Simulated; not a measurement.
The numbers come from plane-wave PAW DFT: a composed functional ({exchange: rpbe, correlation: pbe}), no spin polarisation, 420 eV, 7×7×7 Γ-centred k points, fermi-dirac occupations (width 0.1 eV). Nothing was relaxed.

Computed maps in the lattice plane spanned by b (left to right, 5.27 Å, 16 points from zero) and c (bottom to top, 5.27 Å, 16 points from zero), 90° apart, at height 0.000 along a. The fields are smooth PAW ones with compensation charges, not the true ones near nuclei.

Valence density. Digits on a logarithmic scale: 0 up to 0.03 e/Å³, each further digit a factor of 1.6, 9 from 1.3 e/Å³ up:
```
9996556777655699
9976558999855679
7665569999965566
5555579999975555
5555569999965555
5555558999855555
6655556777655556
6655555666555556
6655556777655556
5555558999855555
5555569999965555
5555579999975555
7665569999965566
9976558999855679
9996556777655699
9997555666555799
```

Q: The cell is Nb$_{3}$In. Which atoms lie within 0.2 Å of this plane, and where (fractions of b and c)?

A: In at (0.00, 0.00), Nb at (0.50, 0.75), Nb at (0.50, 0.25). The whole cell:
```xyz
8
Lattice="5.2668 0.0000 0.0000 0.0000 5.2668 0.0000 0.0000 0.0000 5.2668" Properties=species:S:1:pos:R:3 pbc="T T T"
In    0.0000    0.0000    0.0000
In    2.6334    2.6334    2.6334
Nb    1.3167    0.0000    2.6334
Nb    2.6334    3.9501    0.0000
Nb    3.9501    0.0000    2.6334
Nb    2.6334    1.3167    0.0000
Nb    0.0000    2.6334    3.9501
Nb    0.0000    2.6334    1.3167
```

Origin: a known structure type with other elements, at an estimated volume, so it need not be a known compound. Caveats: many states at the Fermi level without spin polarisation, so a magnetic state may lie lower.

The run behind this (8 atoms in its input) took 76 s of wall time on one thread (processor not recorded). The program was a development build.
